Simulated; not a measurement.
## Relaxing chlorine (Cl2 molecule)

All numbers below come from DFT, PBEsol, plane waves (420 eV) with PAW, scalar-relativistic. The PAW files were generated under PBE, with cores re-solved for the functional.

k-point mesh 1×1×1, Fermi-Dirac smearing 0.01 eV, no spin polarisation. The box is fixed.

Starting structure:

```yaml
crystal:
  lattice:
    - [12.0, 0.0, 0.0]
    - [0.0, 12.3, 0.0]
    - [0.0, 0.0, 12.6]
  atoms:
    - { symbol: Cl, position: [0.5, 0.5, 0.4206349206] }
    - { symbol: Cl, position: [0.5, 0.5, 0.5793650794] }
hamiltonian:
  xc: pbesol
  pseudopotentials:
    kind: paw
    paw:
      Cl: "pseudopotentials/Cl.paw"
basis:
  ecutwfc: 420
  fft_grid_basis: typed
kpoints:
  mp_grid: { grid: [1, 1, 1], shift: [0, 0, 0] }
magnetization:
  spin_polarized: false
scf:
  occupations: { method: fermi_dirac, width: 0.01 }
relax:
  max_steps: 60
  f_tol: 0.01
```

**Question.** What is the relaxed bond length?

**Answer.** 1.989 Å (start 2.000 Å).

Run time: a run of the PBEsol relaxation behind this (2 atoms in its input) took 3.4 s of wall time on 4 threads (processor not recorded). The program was a development build.
